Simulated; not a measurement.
**EuSe: strong compression**

An exercise on one series of results from a longer session: the logs are not shown, and one member is left open.

Computed with an electronic-structure code (DFT LDA, with the methods named in each step, unless a step's input says otherwise).

3 further runs of the same task are left out: 2 that didn't finish, 1 set aside as unsound or not needed.

## The system as given

It takes space group Fm-3m (No. 225, cubic). The conventional cell has a = 5.919 Å, b = 5.919 Å, c = 5.919 Å, α = 90.00°, β = 90.00°, γ = 90.00°. Eu (site symmetry m-3m) is surrounded by 6 Se at 2.96 Å. Se (site symmetry m-3m) has 6 Eu at 2.96 Å as nearest neighbours.

Structure file:

```
CELL_PARAMETERS angstrom
0.00000 2.95968 2.95968
2.95968 0.00000 2.95968
2.95968 2.95968 0.00000
ATOMIC_POSITIONS crystal
Eu 0.00000 0.00000 0.00000
Se 0.50000 0.50000 0.50000
```

Whether this phase is the stable one at these pressures isn't tested.

Atoms are numbered in the order of the input: Eu1, Se2.

The first run:

Contents of input.yaml:

```yaml
crystal:
  lattice:
    - [0.0, 2.9596816636, 2.9596816636]
    - [2.9596816636, 0.0, 2.9596816636]
    - [2.9596816636, 2.9596816636, 0.0]
  atoms:
    - { symbol: Eu, position: [0.0, 0.0, 0.0], spin: 7.0 }
    - { symbol: Se, position: [0.5, 0.5, 0.5] }
magnetization:
  spin_polarized: true
kpoints:
  mp_grid: { grid: [11, 11, 11] }
scf:
  occupations: { method: fermi_dirac, width: 0.08 }
hamiltonian:
  xc: lda
  pseudopotentials: { kind: paw }
output:
  forces: true
  stress: true
relax:
  f_tol: 0.005
  max_steps: 40
  cell: {}
```

Command:

```bash
$ dft run input.yaml --threads 1 --pin off --max-ram 3072MiB --backend cpu --events-out ev --progress --plain --runs-dir out
```

Among the steps run: Cell relaxed at zero pressure, PAW; More of the same log: cell relaxed at zero pressure; Volume scaled by 1, PAW; Volume scaled by 0.9, PAW; Volume scaled by 0.8, PAW; Volume scaled by 0.8, PAW (source dft); Volume scaled by 0.7, PAW; Volume scaled by 0.6, PAW; Volume scaled by 0.5, PAW; Volume scaled by 0.5, PAW (partial_waves polarizable); Volume scaled by 0.4, PAW; Volume scaled by 0.4, PAW (partial_waves polarizable).

One table of the session follows, with a row left open; its other results are not shown here.

| method | volume over the first | volume (Å³/atom) | pressure (GPa) | moment Eu1 (μB) | moment Se2 (μB) |
| --- | --- | --- | --- | --- | --- |
| PAW | 1 | 25.578 | -0.01 | 6.68 | -0.05 |
| PAW | 0.9 | 23.020 | 7.62 | 6.60 | -0.05 |
| PAW | 0.8 | 20.463 | 21.14 | 6.50 | -0.05 |
| PAW | 0.7 | ? | ? | ? | ? |
| PAW | 0.6 | 15.347 | 91.25 | 6.20 | -0.05 |
| PAW | 0.5 | 12.789 | 183.39 | 5.97 | -0.04 |
| PAW | 0.4 | 10.231 | 369.71 | 5.71 | 0.01 |
| PAW (partial_waves polarizable) | 0.5 | 12.789 | 183.39 | 5.97 | -0.04 |
| PAW (partial_waves polarizable) | 0.4 | 10.231 | 369.71 | 5.71 | 0.01 |
| PAW (source dft) | 0.8 | 20.463 | 21.41 | 6.50 | -0.05 |

Estimate the missing values for PAW, 0.7.

**Answer.** volume (Å³/atom): 17.905; pressure (GPa): 45.30; moment Eu1 (μB): 6.37; moment Se2 (μB): -0.05. In the column «volume (Å³/atom)» it lies between PAW, 0.6 (15.347) and PAW, 0.8 (20.463).

Limits of these values: A fit over so wide a range leans to the high pressures, so B₀ can be off by several per cent. Other magnetic orders may lie lower; this is the state that the run reached. Spin-orbit coupling is left out, though the cell holds Eu; in elements this heavy it can shift bands and gaps by tenths of an eV. No U acts on the open 4f shell, so gap, moments and field gradients hold for the method alone: without a U such a shell tends to sit at the Fermi level. Warnings in the runs' records: written density without core change.

Time and hardware: 11 timed runs behind this (inputs of 2 atoms) needed 8.7 to 30 s of wall time each (median 11 s), on one thread of Arm Neoverse V2. The hosts were shared, so the times are rough. The program was a development build.
